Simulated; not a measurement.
## Is this CdO structure a true minimum?

The cell was relaxed from a distorted copy of a database structure.

These are results of DFT PBE, scalar-relativistic, plane waves, PAW, not measurements. Plane waves to 420 eV, a k mesh through Γ of 12×12×8 on the computed 4-atom cell and Gaussian smearing (0.10 eV); no spin polarisation.

The cell below (4 atoms, space group P6_3mc (No. 186)) is relaxed within its symmetry.

```
Cd O
1.0
     3.66872    0.00000    0.00000
    -1.83436    3.17720    0.00000
     0.00000    0.00000    5.80106
Cd O
2 2
Direct
  0.66667 0.33333 0.49974
  0.33333 0.66667 0.99974
  0.66667 0.33333 0.88518
  0.33333 0.66667 0.38518
```

For the test a repeat of it with 8 atoms (edges 3.67, 3.67, 11.60 Å) was strained at random (σ = 1.5 % a component), the atoms were moved at random (σ = 0.10 Å), and all was relaxed again on a coarse 6×6×2 mesh (in the run’s order of axes) with 0.20 eV smearing, with no symmetry imposed.

Q: What happens?

A: It returns, within 1 meV/atom of the unmoved cell on that mesh and with the same symmetry when read at 0.1 Å (Cm at 0.01 Å, so small strains and shifts remain). So it is stable against the distortions that fit this cell and that this random move excites. Modes that don't fit the cell aren't tested.

Wall-clock times, where recorded: PBE single point (8 atoms), 4 s; PBE cell relaxation (2 runs, 4 to 8 atoms), 29 to 74 s each. They ran on one thread of Intel Xeon 6975P-C (Granite Rapids). Each time covers all that its run computed. The hosts were shared, and the program was a development build.
